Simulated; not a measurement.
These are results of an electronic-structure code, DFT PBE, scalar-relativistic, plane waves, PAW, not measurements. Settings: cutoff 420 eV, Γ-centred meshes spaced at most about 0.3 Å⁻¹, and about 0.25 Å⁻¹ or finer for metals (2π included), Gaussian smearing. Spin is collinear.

All energies are static (0 K, no zero-point motion).

Two forms of TiGaC4N4 were relaxed alike.

1. (parallel moments up to 1.1 μB) Space group P-43m (No. 215), cubic, a = 5.997 Å. Ti has 4 C at 2.13 Å; Ga is surrounded by 4 N at 1.88 Å; C is surrounded by 1 N at 1.18 Å and 1 Ti at 2.13 Å; N is surrounded by 1 C at 1.18 Å and 1 Ga at 1.88 Å.

2. (parallel moments up to 1.0 μB) Space group P-43m (No. 215), cubic, a = 5.970 Å. Ti has 4 N at 2.03 Å; Ga has 4 C at 1.96 Å; around C lie 1 N at 1.18 Å and 1 Ga at 1.96 Å; around N lie 1 C at 1.18 Å and 1 Ti at 2.03 Å.

Question: Which placement of the atoms is lower in energy, and by how much?

Answer: Cell 2 is lower, by 78 meV/atom. The two share one framework of sites and differ in which element sits where. Cell 1 has space group P-43m (No. 215), 21.6 Å³/atom and no gap on its mesh; cell 2 has space group P-43m (No. 215), 21.3 Å³/atom and no gap. The shortest distance is 1.18 Å (C–N) in cell 1 and 1.18 Å (C–N) in cell 2. Even the lower one lies +0.29 eV/atom against the reference forms of the elements (uncorrected), so neither is stable at this level. Both come from invented guesses.

In such compounds of Ti a zero gap at this level may well be an artefact, since no Hubbard U is applied. The magnetic state reached may not be the lowest. Cells relaxed within their symmetry can be saddle points.
